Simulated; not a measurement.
# Lattice vibrations of HfGe at Γ at 2 GPa

All numbers below come from an electronic-structure code, DFT PBEsol, scalar-relativistic, plane waves, PAW. Settings: 420 eV plane-wave cutoff, Γ-centred 10×10×10 mesh, Gaussian smearing of 0.01 eV. No spin polarisation. Phonons by linear response, acoustic sum rule imposed.

The cell, relaxed at 2 GPa:
```xyz
2
Lattice="0.0000 2.9834 2.9834 2.9834 0.0000 2.9834 2.9834 2.9834 0.0000" Properties=species:S:1:pos:R:3 pbc="T T T"
Hf    0.0000    0.0000    0.0000
Ge    1.4917    1.4917    1.4917
```

The cell was built by swapping an element in a database structure (itself possibly hypothetical) and relaxing; it need not be the stable form of this composition. Spin–orbit coupling is left out, which can shift energies with elements as heavy as these.

(1) Is this structure stable against zone-centre distortions?

(2) List the optical modes at Γ (i marks imaginary ones).

## Answers

(1) Yes, at Γ: no optical mode is imaginary. Strains and other wave vectors aren't tested by this run.

(2)
| frequency (cm⁻¹) | degeneracy |
| --- | --- |
| 206 | 3 |

Timing: the PBEsol phonon run behind this took 48 s of wall time on one thread (processor not recorded). The program was a development build.
